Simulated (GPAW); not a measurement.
# CoO (P-6m2) in GPAW: further runs

The runs below take CoO through relaxation of cell and atoms, with PBE+D4, LDA, PBE, PBEsol.

Everything below comes from runs of GPAW 26.7.0. Logs are shortened: lines on timing, memory, paths and dates and some standing lists are left out, and cuts for length are marked. The log counts tension as positive stress, the text compression.

## (1) The crystal as given

Symmetry: P-6m2, No. 187, hexagonal system. The conventional cell has a = 2.828 Å, b = 2.828 Å, c = 2.722 Å, α = 90.00°, β = 90.00°, γ = 120.00°. Co (site symmetry -6m2) is surrounded by 6 O at 2.13 Å. O (site symmetry -6m2) has 6 Co at 2.13 Å as nearest neighbours.

The cell was built by a generator and needn't be a form met in nature.

## (2) Relaxation of cell and atoms, PBE+D4, collinear spin, ferromagnetic start

run.py reads:

```python
from ase import Atoms
from ase.calculators.mixing import SumCalculator
from ase.filters import FrechetCellFilter
from ase.io import write
from ase.optimize import BFGS
from dftd4.ase import DFTD4
from gpaw import GPAW, PW

atoms = Atoms(['Co', 'O'],
              cell=[[2.8284514434, 0.0, 0.0],
                    [-1.4142257217, 2.4495108034, 0.0],
                    [0.0, 0.0, 2.72172]],
              scaled_positions=[[0.0, 0.0, 0.5],
                                [0.6666666667, 0.3333333333, 0.0]],
              pbc=True)
atoms.set_initial_magnetic_moments([2.0, 0.0])

calc = GPAW(mode=PW(800),
            xc='PBE',
            kpts={'size': (8, 8, 7), 'gamma': True},
            occupations={'name': 'fermi-dirac', 'width': 0.05},
            nbands=17,
            convergence={'density': 1e-05, 'forces': 0.0001},
            maxiter=150,
            txt='gpaw.txt')
atoms.calc = SumCalculator([calc, DFTD4(method='pbe')])
opt = BFGS(FrechetCellFilter(atoms), trajectory='relax.traj', logfile='-')
done = opt.run(fmax=0.02, steps=60)
calc.write('gs.gpw')
write('result.traj', atoms)
print('Converged:', done)
print('Cell:', atoms.cell.cellpar().round(4))
print('Volume:', round(atoms.get_volume(), 4))
print(atoms.get_scaled_positions().round(5))
```

Potentials or basis: GPAW PAW data sets (gpaw-data 1.2.1), pw.

Command:

```console
$ OMP_NUM_THREADS=1 python run.py
```

gpaw.txt:

```text
__  _  _
 | _ |_)|_||  |
 |__||  | ||/\| - 26.7.0

Input parameters:
  mode=PW(ecut=800.0),
  convergence={'density': 1e-05, 'forces': 0.0001},
  kpts=MonkhorstPack(size=(8, 8, 7), gamma=True),
  maxiter=150,
  nbands=17,
  occupations=Occupations(name='fermi-dirac', width=0.05),
  xc=XC(name='PBE')

Diagonalizing LCAO Hamiltonian
Converting LCAO to pw mode

       Co

           O

Atoms  # Å, Bohr magnetons
|   | symbol |        x |        y |        z |    initial magnetic moments |
|---|--------|----------|----------|----------|-----------------------------|
| 0 |     Co | 0.000000 | 0.000000 | 1.360860 | ( 0.0000,  0.0000,  2.0000) |
| 1 |      O | 1.414226 | 0.816504 | 0.000000 | ( 0.0000,  0.0000,  0.0000) |

Unit cell  # Å
| periodic |         x |        y |        z |  lengths |     angles |
|----------|-----------|----------|----------|----------|------------|
|      yes |  2.828451 | 0.000000 | 0.000000 | 2.828451 |  90.000000 |
|      yes | -1.414226 | 2.449511 | 0.000000 | 2.828451 |  90.000000 |
|      yes |  0.000000 | 0.000000 | 2.721720 | 2.721720 | 120.000000 |

Number of symmetries: 12
Symmetry operations  # r_c * U_cc + t_c -> r_c
|    | kind |            matrix            |
|----|------|------------------------------|
|  0 |  σ   |  1, 1, 0,  0,-1, 0,  0, 0, 1 |
|  1 |  C2  |  1, 1, 0,  0,-1, 0,  0, 0,-1 |
|  2 |  E   |  1, 0, 0,  0, 1, 0,  0, 0, 1 |
|  3 |  σ   |  1, 0, 0,  0, 1, 0,  0, 0,-1 |
|  4 |  C3  |  0, 1, 0, -1,-1, 0,  0, 0, 1 |
|  5 |  S3  |  0, 1, 0, -1,-1, 0,  0, 0,-1 |
|  6 |  σ   |  0,-1, 0, -1, 0, 0,  0, 0, 1 |
|  7 |  C2  |  0,-1, 0, -1, 0, 0,  0, 0,-1 |
|  8 |  σ   | -1, 0, 0,  1, 1, 0,  0, 0, 1 |
|  9 |  C2  | -1, 0, 0,  1, 1, 0,  0, 0,-1 |
| 10 |  C3  | -1,-1, 0,  1, 0, 0,  0, 0, 1 |
| 11 |  S3  | -1,-1, 0,  1, 0, 0,  0, 0,-1 |

BZ-sampling:
  Number of BZ points: 448
  Number of IBZ points: 40
[... 206 lines left out ...]
Forces  # eV/Ang
|        x |        y |       z |
|----------|----------|---------|
| -0.00000 | -0.00000 | 0.00000 |  # Co   0
|  0.00000 |  0.00000 | 0.00000 |  # O    1

Diagonalizing LCAO Hamiltonian
Converting LCAO to pw mode

       Co

           O

Atoms  # Å, Bohr magnetons
|   | symbol |         x |        y |         z |    initial magnetic moments |
|---|--------|-----------|----------|-----------|-----------------------------|
| 0 |     Co | -0.000000 | 0.000000 |  1.360142 | ( 0.0000,  0.0000,  2.5356) |
| 1 |      O |  1.413318 | 0.815980 | -0.000000 | ( 0.0000,  0.0000,  0.3082) |

Unit cell  # Å
| periodic |         x |         y |         z |  lengths |     angles |
|----------|-----------|-----------|-----------|----------|------------|
|      yes |  2.826636 | -0.000000 | -0.000000 | 2.826636 |  90.000000 |
|      yes | -1.413318 |  2.447939 | -0.000000 | 2.826636 |  90.000000 |
|      yes | -0.000000 | -0.000000 |  2.720284 | 2.720284 | 120.000003 |

Number of symmetries: 4
Symmetry operations  # r_c * U_cc + t_c -> r_c
|   | kind |            matrix            |
|---|------|------------------------------|
| 0 |  E   |  1, 0, 0,  0, 1, 0,  0, 0, 1 |
| 1 |  σ   |  1, 0, 0,  0, 1, 0,  0, 0,-1 |
| 2 |  σ   |  0,-1, 0, -1, 0, 0,  0, 0, 1 |
| 3 |  C2  |  0,-1, 0, -1, 0, 0,  0, 0,-1 |
[... 209 lines left out ...]
Forces  # eV/Ang
|        x |        y |       z |
|----------|----------|---------|
| -0.00027 |  0.00016 | 0.00000 |  # Co   0
|  0.00027 | -0.00016 | 0.00000 |  # O    1

Interpolating wave functions to new cell

       Co

           O

Atoms  # Å, Bohr magnetons
|   | symbol |         x |        y |         z |    initial magnetic moments |
|---|--------|-----------|----------|-----------|-----------------------------|
| 0 |     Co | -0.000008 | 0.000004 |  1.357963 | ( 0.0000,  0.0000,  2.5354) |
| 1 |      O |  1.410626 | 0.814421 | -0.000000 | ( 0.0000,  0.0000,  0.3086) |

Unit cell  # Å
| periodic |         x |        y |         z |  lengths |     angles |
|----------|-----------|----------|-----------|----------|------------|
|      yes |  2.821232 | 0.000007 | -0.000000 | 2.821232 |  90.000000 |
|      yes | -1.410610 | 2.443262 | -0.000000 | 2.821232 |  90.000000 |
|      yes | -0.000000 | 0.000000 |  2.715927 | 2.715927 | 119.999734 |

Number of symmetries: 4
Symmetry operations  # r_c * U_cc + t_c -> r_c
|   | kind |            matrix            |
|---|------|------------------------------|
| 0 |  E   |  1, 0, 0,  0, 1, 0,  0, 0, 1 |
| 1 |  σ   |  1, 0, 0,  0, 1, 0,  0, 0,-1 |
| 2 |  σ   |  0,-1, 0, -1, 0, 0,  0, 0, 1 |
| 3 |  C2  |  0,-1, 0, -1, 0, 0,  0, 0,-1 |
[... 206 lines left out ...]
Forces  # eV/Ang
|        x |        y |       z |
|----------|----------|---------|
| -0.00024 |  0.00014 | 0.00000 |  # Co   0
|  0.00024 | -0.00014 | 0.00000 |  # O    1

Interpolating wave functions to new cell

       Co

           O

Atoms  # Å, Bohr magnetons
|   | symbol |         x |        y |         z |    initial magnetic moments |
|---|--------|-----------|----------|-----------|-----------------------------|
| 0 |     Co | -0.000025 | 0.000015 |  1.354179 | ( 0.0000,  0.0000,  2.5350) |
| 1 |      O |  1.405212 | 0.811285 | -0.000000 | ( 0.0000,  0.0000,  0.3097) |

Unit cell  # Å
| periodic |         x |        y |         z |  lengths |     angles |
|----------|-----------|----------|-----------|----------|------------|
|      yes |  2.810360 | 0.000022 |  0.000000 | 2.810360 |  90.000000 |
|      yes | -1.405161 | 2.433855 | -0.000000 | 2.810360 |  90.000000 |
|      yes |  0.000000 | 0.000000 |  2.708359 | 2.708359 | 119.999083 |

Number of symmetries: 4
Symmetry operations  # r_c * U_cc + t_c -> r_c
|   | kind |            matrix            |
|---|------|------------------------------|
| 0 |  E   |  1, 0, 0,  0, 1, 0,  0, 0, 1 |
| 1 |  σ   |  1, 0, 0,  0, 1, 0,  0, 0,-1 |
| 2 |  σ   |  0,-1, 0, -1, 0, 0,  0, 0, 1 |
| 3 |  C2  |  0,-1, 0, -1, 0, 0,  0, 0,-1 |
[... 207 lines left out ...]
Forces  # eV/Ang
|        x |        y |       z |
|----------|----------|---------|
| -0.00008 |  0.00004 | 0.00000 |  # Co   0
|  0.00008 | -0.00005 | 0.00000 |  # O    1

Interpolating wave functions to new cell

       Co

           O

Atoms  # Å, Bohr magnetons
|   | symbol |         x |        y |         z |    initial magnetic moments |
|---|--------|-----------|----------|-----------|-----------------------------|
| 0 |     Co | -0.000022 | 0.000013 |  1.355568 | ( 0.0000,  0.0000,  2.5341) |
| 1 |      O |  1.406516 | 0.812040 | -0.000000 | ( 0.0000,  0.0000,  0.3118) |

Unit cell  # Å
| periodic |         x |        y |         z |  lengths |     angles |
|----------|-----------|----------|-----------|----------|------------|
|      yes |  2.812975 | 0.000020 |  0.000000 | 2.812975 |  90.000000 |
|      yes | -1.406470 | 2.436118 | -0.000000 | 2.812975 |  90.000000 |
|      yes |  0.000000 | 0.000000 |  2.711137 | 2.711137 | 119.999171 |

Number of symmetries: 4
Symmetry operations  # r_c * U_cc + t_c -> r_c
|   | kind |            matrix            |
|---|------|------------------------------|
| 0 |  E   |  1, 0, 0,  0, 1, 0,  0, 0, 1 |
| 1 |  σ   |  1, 0, 0,  0, 1, 0,  0, 0,-1 |
| 2 |  σ   |  0,-1, 0, -1, 0, 0,  0, 0, 1 |
| 3 |  C2  |  0,-1, 0, -1, 0, 0,  0, 0,-1 |
[... 205 lines left out ...]
Forces  # eV/Ang
|        x |        y |       z |
|----------|----------|---------|
| -0.00011 |  0.00006 | 0.00000 |  # Co   0
|  0.00011 | -0.00006 | 0.00000 |  # O    1

Interpolating wave functions to new cell

       Co

           O

Atoms  # Å, Bohr magnetons
|   | symbol |         x |        y |         z |    initial magnetic moments |
|---|--------|-----------|----------|-----------|-----------------------------|
| 0 |     Co | -0.000024 | 0.000014 |  1.356074 | ( 0.0000,  0.0000,  2.5343) |
| 1 |      O |  1.406442 | 0.811997 | -0.000000 | ( 0.0000,  0.0000,  0.3112) |

Unit cell  # Å
| periodic |         x |        y |         z |  lengths |     angles |
|----------|-----------|----------|-----------|----------|------------|
|      yes |  2.812822 | 0.000023 |  0.000000 | 2.812822 |  90.000000 |
|      yes | -1.406392 | 2.435987 | -0.000000 | 2.812822 |  90.000000 |
|      yes |  0.000000 | 0.000000 |  2.712147 | 2.712147 | 119.999082 |

Number of symmetries: 4
Symmetry operations  # r_c * U_cc + t_c -> r_c
|   | kind |            matrix            |
|---|------|------------------------------|
| 0 |  E   |  1, 0, 0,  0, 1, 0,  0, 0, 1 |
| 1 |  σ   |  1, 0, 0,  0, 1, 0,  0, 0,-1 |
| 2 |  σ   |  0,-1, 0, -1, 0, 0,  0, 0, 1 |
| 3 |  C2  |  0,-1, 0, -1, 0, 0,  0, 0,-1 |
[... 204 lines left out ...]
Forces  # eV/Ang
|        x |        y |       z |
|----------|----------|---------|
| -0.00010 |  0.00006 | 0.00000 |  # Co   0
|  0.00010 | -0.00006 | 0.00000 |  # O    1

Interpolating wave functions to new cell

       Co

           O

Atoms  # Å, Bohr magnetons
|   | symbol |         x |        y |         z |    initial magnetic moments |
|---|--------|-----------|----------|-----------|-----------------------------|
| 0 |     Co | -0.000039 | 0.000023 |  1.359217 | ( 0.0000,  0.0000,  2.5344) |
| 1 |      O |  1.404987 | 0.811151 | -0.000000 | ( 0.0000,  0.0000,  0.3111) |

Unit cell  # Å
| periodic |         x |        y |         z |  lengths |     angles |
|----------|-----------|----------|-----------|----------|------------|
|      yes |  2.809871 | 0.000042 | -0.000000 | 2.809871 |  90.000000 |
|      yes | -1.404899 | 2.433440 | -0.000000 | 2.809871 |  90.000000 |
|      yes |  0.000000 | 0.000000 |  2.718433 | 2.718433 | 119.998304 |

Number of symmetries: 4
Symmetry operations  # r_c * U_cc + t_c -> r_c
|   | kind |            matrix            |
|---|------|------------------------------|
| 0 |  E   |  1, 0, 0,  0, 1, 0,  0, 0, 1 |
| 1 |  σ   |  1, 0, 0,  0, 1, 0,  0, 0,-1 |
| 2 |  σ   |  0,-1, 0, -1, 0, 0,  0, 0, 1 |
| 3 |  C2  |  0,-1, 0, -1, 0, 0,  0, 0,-1 |
[... 204 lines left out ...]
Forces  # eV/Ang
|        x |        y |       z |
|----------|----------|---------|
|  0.00004 | -0.00002 | 0.00000 |  # Co   0
| -0.00004 |  0.00002 | 0.00000 |  # O    1

# Writing to gs.gpw (mode='')
```

It took 5.4 min on 1 thread of Arm Neoverse V1, shared host; peak memory 0.36 GiB.

Results:

```
Free energy                            : -14.9196 eV
Relaxed volume                         : 9.29 Å³/atom
Relaxed cell                           : a = 2.810 Å, b = 2.810 Å, c = 2.718 Å, α = 90.00°, β = 90.00°, γ = 120.00°
Space group after relaxing (to 0.05 Å) : P-6m2 (No. 187)
Energy gained by relaxing              : 1.0 meV/atom
Ionic steps                            : 7
Pressure after relaxing                : -0.2 GPa
Band gap on the k mesh                 : none (metal or under the smearing width)
Net moment                             : 3.00 μB per cell
Site moments                           : Co +2.53; O +0.31 μB
Dispersion energy per atom             : -0.276 eV
```

Step by step:
```
step  energy change (eV)  largest force (eV/Å)  pressure (GPa)  volume (Å³)
   1              0.0000                0.0000           -1.44        18.86
   2             -0.0004                0.0003           -2.16        18.82
   3             -0.0014                0.0003           -1.41        18.72
   4             -0.0017                0.0001            0.64        18.53
   5             -0.0019                0.0001            0.05        18.58
   6             -0.0019                0.0001           -0.02        18.58
   7             -0.0020                0.0000           -0.19        18.59
```

Final structure:
```
Co O
1.0
     2.80987    0.00004    0.00000
    -1.40490    2.43344    0.00000
     0.00000    0.00000    2.71843
Co O
1 1
Direct
  0.99999 0.00001 0.50000
  0.66668 0.33332 0.00000
```

Caveat: each step starts from the last one's moments, so a moment once lost doesn't come back; the real-space grid changes only in steps as the cell moves; a cell with one magnetic atom can't hold antiferromagnetic order, which such compounds often take; semilocal functionals often make such compounds metallic where correlation or magnetic order opens a gap, which also shifts bond lengths; pairwise dispersion overbinds metals, which lowers pressure and volume. With open d or f shells a metallic result of PBE can be an artefact of self-interaction; +U or a hybrid may open a gap.

(Part 1 of 3 ends here.)
